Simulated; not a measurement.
An input:

```yaml
crystal:
  lattice:
    - [-1.8956170543, 1.557572867, 1.3895026277]
    - [1.557572867, -1.8956170543, 1.3895026277]
    - [3.5102747129, 3.5102747129, -2.0086311758]
  atoms:
    - { symbol: Re, position: [0.9583649146, 0.0416350854, 0.0] }
    - { symbol: Re, position: [0.7916350854, 0.2083649146, 0.5] }
hamiltonian:
  xc: revpbe
  pseudopotentials:
    kind: paw
    paw:
      Re: "pseudopotentials/Re.paw"
basis:
  ecutwfc: 420
  fft_grid_basis: typed
kpoints:
  mp_grid: { grid: [17, 17, 8], shift: [0, 0, 0] }
magnetization:
  spin_polarized: false
scf:
  occupations: { method: fermi_dirac, width: 0.1 }
  lower_state_search: "off"
output:
  stress: true
```

Output

```
Engine: dft, aarch64-unknown-linux-gnu
Pseudopotentials: kind: paw
Pseudopotential: Re, paw, valence charge 15, recommended cutoff 420 eV (normal) 
Functional definition: revPBE
  parameter kappa = 1.245
  parameter beta = 0.06672455060314922
  exchange = pbe_x(kappa = kappa, mu = beta*pi^2/3)
  correlation = pbe_c(beta = beta)
Crystal: 2 atoms, lattice volume = 31.341 Å³
Basis set: ecut = 420 eV, 615 PW (Γ)
Bands: 19, of which v1, the nominal top of the filled ones, is band 15 counted from 1 (14 counted from 0)
Symmetry: 4 space group operations
Space group: C2/c (ITA 15), of the structure as read, at distance tolerance 3.2e-5 Å
k-points: 621 of 2312
Non-local potential: Re, projectors of the file, l = 0: 3, l = 1: 2, l = 2: 2, l = 3: 1
PAW form: soft (Blöchl's): semilocal exchange-correlation on the pseudo side does not see the compensation charge
PAW frozen core: Re, regenerated for the run's functional, and the local potential with it (the file was generated under x = pbe(κ = 0.804, μ = 0.2195149727645171), c = pbe(β = 0.06672455060314922))
PAW one-centre angular grid: Re, 590 points (default); XC on 64 Gauss nodes
Initial density: superposition of atomic densities (neutral atoms: chi_scale 0, normalization atom), corrected by the library's trained network
Initial wavefunctions: pseudopotential atomic-orbital guess
Functional: x = revpbe(κ = 1.245, μ = 0.2195149727645171), c = pbe(β = 0.06672455060314922)
SCF iter   1: F=—  HF=-21754.538143 eV  |F-HF|=—  |Δ(HF+E_count)|=         —  Δρ=7.30e-3  dr2=5.78e-3  ethr=1.77e-3  ⟨swp⟩=5.0  Hψ=50940  notcnv=0
SCF iter   2: F=—  HF=-21754.541310 eV  |F-HF|=—  |Δ(HF+E_count)|=   3.17e-3  Δρ=4.39e-3  dr2=2.18e-3  ethr=1.93e-5  ⟨swp⟩=1.6  Hψ=18779  notcnv=0
SCF iter   3: F=—  HF=-21754.542711 eV  |F-HF|=—  |Δ(HF+E_count)|=   1.40e-3  Δρ=2.42e-4  dr2=6.75e-6  ethr=7.26e-6  ⟨swp⟩=2.1  Hψ=16386  notcnv=0
SCF iter   4: F=—  HF=-21754.542711 eV  |F-HF|=—  |Δ(HF+E_count)|=   1.34e-7  Δρ=5.01e-5  dr2=2.56e-7  ethr=2.25e-8  ⟨swp⟩=2.5  Hψ=19500  notcnv=0
iter 5 did not close the SCF: its close was put off for the readings that it lacked (scf_convergence_deferred on its scf_iter line)
SCF iter   5: F=-21754.542711 eV  HF=-21754.542711 eV  |F-HF|=1.22e-9  |Δ(HF+E_count)|=   1.48e-7  Δρ=6.83e-6  dr2=6.49e-9  ethr=8.55e-10  ⟨swp⟩=2.7  Hψ=20939  notcnv=0
SCF iter   6: F=-21754.542711 eV  HF=-21754.542711 eV  |F-HF|=6.55e-11  |Δ(HF+E_count)|=  5.17e-10  Δρ=1.64e-6  dr2=3.43e-10  ethr=2.16e-11  ⟨swp⟩=1.9  Hψ=36894  notcnv=0
SCF 1 converged in 6 iterations: F = -21754.542711 eV  dr2 = 3.43e-10
SCF converged after 6 iterations
Free energy (F): -21754.542711 eV
Harris-Foulkes:  -21754.542711 eV  (|F-HF|=6.55e-11)
Internal energy: -21754.484186 eV  (E = F + TS)
E sigma→0 (E₀):  -21754.513449 eV
Entropy (-TS):   -0.058525 eV (-29.262 meV/atom)
Fermi energy:    22.339939 eV
--- Per-component energies (eV) ---
  E_band       = -190.326169
  E_kinetic    = 1075.434816
  E_local      = -1618.306029  (includes V_loc(G=0)·N_el)
  E_nonlocal   = 96.195911
  E_hartree    = 573.225917
  E_xc         = -806.372265
  E_vxc        = -604.840479  (∫ρ·V_xc dr)
  E_paw        = -17335.391829  (= ΣΔE_a)
  E_vpaw       = -285.261774  (= ΣTr[D̂ρ^β])
  E_aug_tail   = -0.000141  (compensation charges beyond the density's cutoff)
  E_ewald      = -3739.243971
  E_core_change = -0.026596  (= ΣΔE_core)
  E_smearing   = -0.058525  (= −TS)
  E_closure    = 0.000000  (closes the sum)
  Σ components = -21754.542711   (vs F -21754.542711, Δ=0.00e0)
--- Stress (GPa, compression-positive) ---
      -12.681767      -0.051718       0.019409
       -0.051718     -12.681767       0.019409
        0.019409       0.019409     -12.752414
  P = ⅓ Tr σ = -12.7053 GPa (-127.053 kbar)
```

Timing: the revPBE equation of state behind this (2 atoms in its input) took 7.9 s of wall time on 2 threads of Arm Neoverse V2. The host was shared with other jobs. The program was a development build.
